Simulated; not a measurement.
Free-standing sheet of HgTe (a trial structure of the honeycomb type):

```yaml
crystal:
  lattice:
    - [4.69609, 0.00000, 0.00000]
    - [-2.34804, 4.06693, 0.00000]
    - [0.00000, 0.00000, 28.00000]
  periodic: [true, true, false]
  atoms:
    - { symbol: Hg, position: [0.33333, 0.66667, 0.50980] }
    - { symbol: Te, position: [0.66667, 0.33333, 0.49020] }
```

The calculation used an electronic-structure code, DFT PBE+D3(BJ), scalar-relativistic, plane waves, PAW. Cutoff 420 eV; k points 12×12×1 on the computed 2-atom cell (Γ-centred); Gaussian smearing, width 0.01 eV; no spin polarisation. No periodic images along c.

Without a field its gap is 0.14 eV.

Question: An external electric field is applied along +c with the atoms held. How do the gap, the energy and the largest force respond?

Answer:
```json
{"field (V/Å)": "-0.20", "gap": "0.14 eV", "ΔE (meV/cell)": "2.8", "largest force (eV/Å)": "0.013"}
{"field (V/Å)": "+0.10", "gap": "0.13 eV", "ΔE (meV/cell)": "-6.3", "largest force (eV/Å)": "0.008"}
{"field (V/Å)": "+0.20", "gap": "0.13 eV", "ΔE (meV/cell)": "-15.8", "largest force (eV/Å)": "0.016"}
{"field (V/Å)": "+0.35", "gap": "0.12 eV", "ΔE (meV/cell)": "-36.3", "largest force (eV/Å)": "0.029"}
```

Spin-orbit coupling is left out, which matters for the bands of heavy elements. Gaps are read on the k points sampled, so a band crossing between them can be missed.

Wall times with 2 atoms in the input: PBE+D3(BJ) single point (4 runs), 49 to 57 s each on one thread of Arm Neoverse V1; PBE+D3(BJ) cell relaxation, 2.6 min on one thread of Intel Xeon Platinum 8259CL (Skylake/Cascade Lake). This isn't a like-for-like benchmark. The hosts were shared, and the program was a development build.
